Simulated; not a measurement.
Level of theory: DFT PBE, scalar-relativistic, plane waves, PAW. All cells share a 420 eV cutoff and Γ-centred k meshes spaced about 0.3 Å⁻¹ or finer (0.25 for metals, 2π included). No spin polarisation in the final relaxations.

These are static total energies at zero pressure. All come from trial cells, and lower structures may exist.

**Question.** Order these relaxed structures of Al₄GaRu₂ by energy, lowest first, with the energy over the lowest of them.
A.

Space group C2/m (No. 12). a = 6.740 Å, b = 7.531 Å, c = 4.382 Å, α = 90.00°, β = 93.05°, γ = 90.00°
| atom | site | symmetry | x | y | z |
| --- | --- | --- | --- | --- | --- |
| Al | 8j | 1 | 0.6597 | 0.3150 | 0.2561 |
| Ga | 2b | 2/m | 0.5000 | 0.0000 | 0.0000 |
| Ru | 4i | m | 0.8373 | 0.0000 | 0.2423 |

B.

Space group P4/mbm (No. 127). a = 8.690 Å, b = 8.690 Å, c = 2.837 Å, α = 90.00°, β = 90.00°, γ = 90.00°
```
atom  site  symmetry       x       y       z
  Al    8i       m.. 0.7947  0.0649  0.0000
  Ga    2d      m.mm  0.5000  0.0000  0.0000
  Ru    4h      m.2m  0.6784  0.8216  0.5000
```

C.

Space group P4/mmm (No. 123). a = 6.049 Å, b = 6.049 Å, c = 2.945 Å, α = 90.00°, β = 90.00°, γ = 90.00°
```csv
atom,site,symmetry,x,y,z
Al,4j,m.2m,0.7337,0.7337,0.0000
Ga,1b,4/mmm,0.0000,0.0000,0.5000
Ru,2e,mmm.,0.5000,0.0000,0.5000
```

**Answer.** A (0 meV/atom), C (152 meV/atom), B (169 meV/atom). Forms: A C2/m; C P4/mmm; B P4/mbm. Counting all near atoms (those within 1.25 times the shortest distance at each site; a plus sign parts nearer from farther groups): A has Al 11, Ga 2+8, Ru 9+1; C has Al 12, Ga 14, Ru 8+4; B has Al 10, Ga 10, Ru 12.

With atoms moved at random, C2/m came back. Without a clear test, and held by symmetry: P4/mmm and P4/mbm. Some structure types and database cells were kept out of the candidates from the start, so a known form may be missing.

Cost: 6 of the runs behind this (PBE cell relaxation; inputs of 7 to 14 atoms) needed 23 s to 3.3 min of wall time each (median 93 s), on one thread of Arm Neoverse V1. Launch command: `dft run input.yaml --threads 1 --pin off --max-ram 2560MiB --backend cpu --events-out ev --progress --plain --runs-dir out`. The hosts were shared, and the program was a development build.
